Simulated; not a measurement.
Here is an unrelaxed guess for SiS2.

```
Si S
1.0
    -5.29969    5.29969    5.29969
     5.29969   -5.29969    5.29969
     5.29969    5.29969   -5.29969
Si S
6 12
Cartesian
  2.6498 0.0000 5.2997
  0.0000 5.2997 2.6498
  0.0000 2.6498 5.2997
  2.6498 5.2997 0.0000
  5.2997 0.0000 2.6498
  5.2997 2.6498 0.0000
  -1.3249 5.2997 1.3249
  1.3249 1.3249 5.2997
  3.9748 0.0000 3.9748
  1.3249 -1.3249 5.2997
  0.0000 3.9748 3.9748
  1.3249 5.2997 1.3249
  5.2997 1.3249 -1.3249
  -1.3249 1.3249 5.2997
  5.2997 -1.3249 1.3249
  1.3249 5.2997 -1.3249
  3.9748 3.9748 0.0000
  5.2997 1.3249 1.3249
```

Level of theory: DFT PBE, scalar-relativistic, plane waves, PAW. Settings: cutoff 420 eV, Γ-centred mesh 2×2×2 on the computed 18-atom cell, Gaussian smearing of 0.10 eV; no spin polarisation.

The zero of energy is the elements' standard structures at the same level; no fitted shifts are applied.

Question: How far from equilibrium is it?

Answer: The pressure is 29.9 GPa (it wants to expand), the largest force is 2.77 eV/Å, and the energy is +1.26 eV/atom against the elements. The shortest distance is 1.87 Å.

Question: Is it a good guess?

Answer: A poor one: relaxing gains about 1.5 eV/atom in 11 ionic steps and ends at −0.271 eV/atom on the finer mesh. The symmetry stays Im-3m (No. 229). The volume per atom grows by 23.9 %, from 33.1 to 41.0 Å³. The shortest distance goes from 1.87 Å (Si–S) to 2.15 Å (Si–S). Conventional cell: a = 11.385 Å. Around Si lie 4 S at 2.15 Å; S is surrounded by 2 Si at 2.15 Å.

The last run used a 4×4×4 mesh for its 18-atom cell and Gaussian smearing of 0.02 eV. The reference form of S is held partly by dispersion forces, which this level lacks. The relaxation can't lower the symmetry of the start, and the grade says only how near the guess is to its own end. Symmetry constrained the relaxation, so the result can be a saddle point. Another cell of SiS2 relaxed alike, in P2_1, lies 269 meV/atom lower, so this cell isn't the stable form at this level.

Wall-clock times, where recorded: PBE single point (18 atoms), 7 s; PBE cell relaxation (3 runs, 12 to 18 atoms), 78 s to 4 min each. They ran on one thread of Arm Neoverse V1 or Arm Neoverse V2. Launch command: `dft run input.yaml --threads 1 --pin off --max-ram 2560MiB --backend cpu --events-out ev --progress --plain --runs-dir out`. Each time covers all that its run computed. The hosts were shared, and the program was a development build.
